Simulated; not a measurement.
Input

```yaml
crystal:
  lattice:
    - [-3.1219990063, 3.1242637637, 1.6827077912]
    - [3.1242637637, -3.1219990063, 1.6827077912]
    - [3.1221140721, 3.1221140721, -1.6785563672]
  atoms:
    - { symbol: Sn, position: [4.50341e-05, 0.9999549659, 1.0] }
    - { symbol: Sn, position: [0.7499549659, 0.2500450341, 0.5] }
hamiltonian:
  xc: rpbe
  pseudopotentials:
    kind: paw
    paw:
      Sn: "pseudopotentials/Sn.paw"
basis:
  ecutwfc: 420
  fft_grid_basis: typed
kpoints:
  mp_grid: { grid: [18, 18, 12], shift: [0, 0, 0] }
magnetization:
  spin_polarized: false
scf:
  occupations: { method: fermi_dirac, width: 0.1 }
output:
  stress: true
```

Terminal output

```
Engine: dft, x86_64-unknown-linux-gnu
Pseudopotentials: kind: paw
Pseudopotential: Sn, paw, valence charge 14, recommended cutoff 420 eV (normal) 
Functional definition: RPBE
  parameter kappa = 0.804
  parameter beta = 0.06672455060314922
  exchange = rpbe_x(kappa = kappa, mu = beta*pi^2/3)
  correlation = pbe_c(beta = beta)
Crystal: 2 atoms, lattice volume = 65.655 Å³
Basis set: ecut = 420 eV, 1277 PW (Γ)
Bands: 18, of which v1, the nominal top of the filled ones, is band 14 counted from 1 (13 counted from 0)
Symmetry: 4 space group operations
Space group: C2/c (ITA 15), of the structure as read, at distance tolerance 4.0e-5 Å
k-points: 1037 of 3888
Non-local potential: Sn, projectors of the file, l = 0: 2, l = 1: 2, l = 2: 2, l = 3: 2
PAW form: soft (Blöchl's): semilocal exchange-correlation on the pseudo side does not see the compensation charge
PAW frozen core: Sn, regenerated for the run's functional, and the local potential with it (the file was generated under x = pbe(κ = 0.804, μ = 0.2195149727645171), c = pbe(β = 0.06672455060314922))
PAW one-centre angular grid: Sn, 590 points (default); XC on 64 Gauss nodes
Initial density: superposition of atomic densities (neutral atoms: chi_scale 0, normalization atom), corrected by the library's trained network
Initial wavefunctions: pseudopotential atomic-orbital guess
Functional: x = rpbe, c = pbe(β = 0.06672455060314922)
SCF iter   1: F=—  HF=-12065.366650 eV  |F-HF|=—  |Δ(HF+E_count)|=         —  Δρ=2.76e-3  dr2=2.23e-3  ethr=1.77e-3  ⟨swp⟩=5.7  Hψ=93535  notcnv=0
SCF iter   2: F=—  HF=-12065.365135 eV  |F-HF|=—  |Δ(HF+E_count)|=   1.51e-3  Δρ=1.05e-3  dr2=3.39e-4  ethr=7.96e-6  ⟨swp⟩=2.0  Hψ=40913  notcnv=0
SCF iter   3: F=—  HF=-12065.365228 eV  |F-HF|=—  |Δ(HF+E_count)|=   9.26e-5  Δρ=4.71e-4  dr2=7.65e-5  ethr=1.21e-6  ⟨swp⟩=1.0  Hψ=18671  notcnv=0
SCF iter   4: F=—  HF=-12065.365253 eV  |F-HF|=—  |Δ(HF+E_count)|=   2.54e-5  Δρ=6.21e-5  dr2=3.06e-6  ethr=2.73e-7  ⟨swp⟩=2.0  Hψ=22870  notcnv=0
SCF iter   5: F=—  HF=-12065.365255 eV  |F-HF|=—  |Δ(HF+E_count)|=   1.25e-6  Δρ=1.69e-5  dr2=2.12e-7  ethr=1.09e-8  ⟨swp⟩=2.0  Hψ=22953  notcnv=0
SCF iter   6: F=-12065.365255 eV  HF=-12065.365255 eV  |F-HF|=7.63e-9  |Δ(HF+E_count)|=   6.10e-8  Δρ=3.75e-6  dr2=1.21e-8  ethr=3.57e-10  ⟨swp⟩=5.0  Hψ=69889  notcnv=0
SCF 1 converged in 6 iterations: F = -12065.365255 eV  dr2 = 1.21e-8
SCF converged after 6 iterations
Free energy (F): -12065.365255 eV
Harris-Foulkes:  -12065.365255 eV  (|F-HF|=7.63e-9)
Internal energy: -12065.323488 eV  (E = F + TS)
E sigma→0 (E₀):  -12065.344371 eV
Entropy (-TS):   -0.041767 eV (-20.883 meV/atom)
Fermi energy:    8.240825 eV
--- Per-component energies (eV) ---
  E_band       = -229.773558
  E_kinetic    = 368.110827
  E_local      = -1956.347581  (includes V_loc(G=0)·N_el)
  E_nonlocal   = -66.645810
  E_hartree    = 1160.582905
  E_xc         = -764.446129
  E_vxc        = -187.891703  (∫ρ·V_xc dr)
  E_paw        = -8287.285277  (= ΣΔE_a)
  E_vpaw       = -708.165140  (= ΣTr[D̂ρ^β])
  E_aug_tail   = -0.000001  (compensation charges beyond the density's cutoff)
  E_ewald      = -2519.344978
  E_core_change = 0.052555  (= ΣΔE_core)
  E_smearing   = -0.041767  (= −TS)
  E_closure    = -0.000000  (closes the sum)
  Σ components = -12065.365255   (vs F -12065.365255, Δ=0.00e0)
--- Stress (GPa, compression-positive) ---
       -3.767508      -0.005423      -0.008653
       -0.005423      -3.767508      -0.008653
       -0.008653      -0.008653      -3.493904
  P = ⅓ Tr σ = -3.6763 GPa (-36.763 kbar)
```

The RPBE equation of state behind this (2 atoms in its input) took 1.8 min of wall time on one thread (processor not recorded). The program was a development build.
